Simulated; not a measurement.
All numbers below come from an electronic-structure code, DFT PBE, scalar-relativistic, plane waves, PAW. Several structures of PtWSe₄ were relaxed, and the powder pattern of one of them was computed from 10° to 70° in 2θ (λ = 1.5406 Å; lines under 1 % are left out).

Cu Kα1 powder pattern (kinematic, no thermal factors).
```
2θ (°)  relative intensity
 24.79                 100
 40.98                  91
 41.15                  45
 48.34                  17
 48.64                  34
 59.08                   8
 59.61                  15
 65.31                  14
 65.56                   7
```

Question: Which structure gives it?
A. Space group I-42m (No. 121), tetragonal, a = 5.446 Å, c = 12.198 Å. Pt is surrounded by 4 Se at 2.47 Å; W is surrounded by 4 Se at 2.35 Å; Se is surrounded by 1 W at 2.35 Å and 1 Pt at 2.47 Å.
B. Space group P4/mmm (No. 123), tetragonal, a = 4.383 Å, c = 6.250 Å. Pt has 8 Se at 2.72 Å; W is surrounded by 8 Se at 2.66 Å; around Se lie 2 W at 2.66 Å, 2 Pt at 2.72 Å and 6 Se at 3.01–3.24 Å.
C. Space group Cmmm (No. 65), orthorhombic, a = 5.055 Å, b = 8.160 Å, c = 8.251 Å. Pt is surrounded by 4 Se at 2.40 Å; around Se on a site of symmetry m2m lie 1 W at 2.65 Å, 3 Se at 2.81–2.85 Å and 2 W at 2.90 Å; around W lie 2 Se at 2.65 Å and 4 Se at 2.90 Å; 1 more site not described.

Answer: B. Its strongest line, at 2θ = 24.79°, has d = λ/(2 sin θ) = 3.589 Å and is the (1 0 1) reflection of the conventional P4/mmm cell with a = 4.383 Å, c = 6.250 Å. The others have their strongest lines at 27.4° (A); 21.5° (C).

The cells needn't be stable.
